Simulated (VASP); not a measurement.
Crystal: Co.

```
CELL_PARAMETERS angstrom
0.00000 2.31372 2.31372
2.31372 0.00000 2.31372
2.31372 2.31372 0.00000
ATOMIC_POSITIONS crystal
Co 0.50000 0.50000 0.50000
Co 0.75000 0.75000 0.75000
```

The cell was built by a generator and needn't be a form met in nature.

| Property | Result |
| --- | --- |
| Program | VASP 6.6.1 |
| Task | relaxation of cell and atoms |
| Functional | PBEsol |
| Potentials or basis | VASP PAW PBE potentials, release 64 (Co) |
| Cutoff | 600 eV |
| k mesh | 6 × 6 × 6 |
| Occupations | gaussian, width 0.1 eV |
| Spin | no spin polarisation |

At the start: pressure 25.1 GPa; volume 12.39 Å³/atom.

Q: How do energy, volume and symmetry change on relaxing?

A: Over 3 steps the energy falls by 113.9 meV/atom and the volume is 14.08 Å³/atom (+13.7 %); space group Fd-3m (No. 227, to 0.05 Å).

The path:
```csv
step,energy change (eV),largest force (eV/Å),pressure (GPa),volume (Å³)
1,0.0000,0.0000,25.08,24.77
2,0.0084,0.0000,-15.32,32.39
3,-0.2279,0.0000,-0.36,28.15
```

Final structure:
```xyz
2
Lattice="0.0000 2.4146 2.4146 2.4146 0.0000 2.4146 2.4146 2.4146 0.0000" Properties=species:S:1:pos:R:3 pbc="T T T"
Co    2.4146    2.4146    2.4146
Co    3.6219    3.6219    3.6219
```

Caveat: the k mesh is coarse (spacing up to 0.39 Å⁻¹), so the values aren't converged; the PAW data sets were made with another functional, which shifts forces and pressure a little; the run has no spin polarisation.

Timing: the PBEsol cell relaxation behind this (2 atoms in its input) needed 17 s of wall time on one MPI rank of Intel Xeon 6975P-C (Granite Rapids). The command was `mpirun -np 1 vasp_std > vasp.out`. The host was shared with other jobs.
